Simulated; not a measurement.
Equation of state of phosphorus, simple cubic

Level of theory: DFT, PBEsol, plane waves (420 eV) with PAW, scalar-relativistic. The PAW files were generated under PBE, with cores re-solved for the functional.

The cell is scaled uniformly from the relaxed one, with fractional coordinates and shape fixed. Energies are extrapolated to zero smearing, pressures are those at the given smearing. Magnetic state: spin not included.

```
V (Å³/atom)  E − E₀ (meV/atom)  P (GPa)
     12.417              114.3    22.61
     12.981               50.0    13.90
     13.546               13.6     6.94
     14.110               -0.1     0.98
     14.675                5.3    -3.80
     15.239               25.8    -7.35
     15.803               56.5    -9.97
```

Task: Fit a third-order Birch-Murnaghan equation.

Result: V₀ = 14.22 Å³/atom, B₀ = 125 GPa, B₀′ = 4.5.

Timing: 7 timed runs behind this (PBEsol equation of state) took 0.55 to 0.63 s of wall time each (median 0.6 s), on 2 threads of AMD EPYC 7R43 (Zen 3). The hosts were shared, and the program was a development build.
